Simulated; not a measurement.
# Zone-centre phonons of Ga₂PN: input and output

Level of theory: DFT PBEsol, scalar-relativistic, plane waves, PAW.

Launched with:
```bash
dft run input.yaml --threads 2 --pin off --max-ram 7168MiB --backend cpu --events-out ev --progress --plain --runs-dir out
```

Input (bare energies are in eV):
```yaml
crystal:
  lattice:
    - [3.5022129815, 0.0, 0.0]
    - [-1.7511064908, 3.0330054114, 0.0]
    - [0.0, 0.0, 5.8461945984]
  atoms:
    - { symbol: Ga, position: [0.0, 0.0, 0.4657255349] }
    - { symbol: Ga, position: [0.6666666667, 0.3333333333, 0.0394808964] }
    - { symbol: P, position: [0.0, 0.0, 0.8690177583] }
    - { symbol: "N", position: [0.6666666667, 0.3333333333, 0.3737758103] }
basis:
  ecutwfc: 420
kpoints:
  mp_grid: { grid: [12, 12, 8] }
hamiltonian:
  xc: pbesol
scf:
  occupations: { method: fermi_dirac, width: 0.15 }
output:
  eigenvalues: true
phonons:
  method: dfpt
  eigenvectors: true
```

Results section of the output:
```
--- Phonons (Γ-DFPT): 8 representative perturbations + reference, on 320 of 1152 k-points (Σ response iterations 29) ---
  k mesh reduced under 2 symmetry operations, with k and −k counted as one. Each operation leaves every solved perturbation unchanged. A smaller set is not used because it would not reduce the number of displacements ...
  ASR residual: 1.148e-4 → 0.000e0 eV/Å²; symmetrization residual: 2.278e-5 eV/Å²
  ASR residual per site (eV/Å²): 4.31e-5 2.72e-5 1.63e-5 1.15e-4
  Γ frequencies (cm⁻¹): 0.00 0.00 0.00 90.78 90.78 250.30 370.32 370.32 381.92 381.92 396.52 563.95
  non-analytic LO–TO correction: not included (Born effective charges unavailable; polar crystals: no LO–TO splitting at Γ)
```

The run took 10 min on 2 threads of Intel(R) Xeon(R) Processor @ 2.50GHz (Skylake/Cascade Lake) (shared host), peak memory 1.7 GiB.

The cell was built by swapping an element in a database structure (itself possibly hypothetical) and relaxing; it need not be the stable form of this composition. In a metal, frequencies and elastic constants depend on the k mesh and the smearing, soft modes and shear constants most. Spin polarisation was left out, and a magnetic state may lie lower. A semilocal functional can close a gap that the real compound has.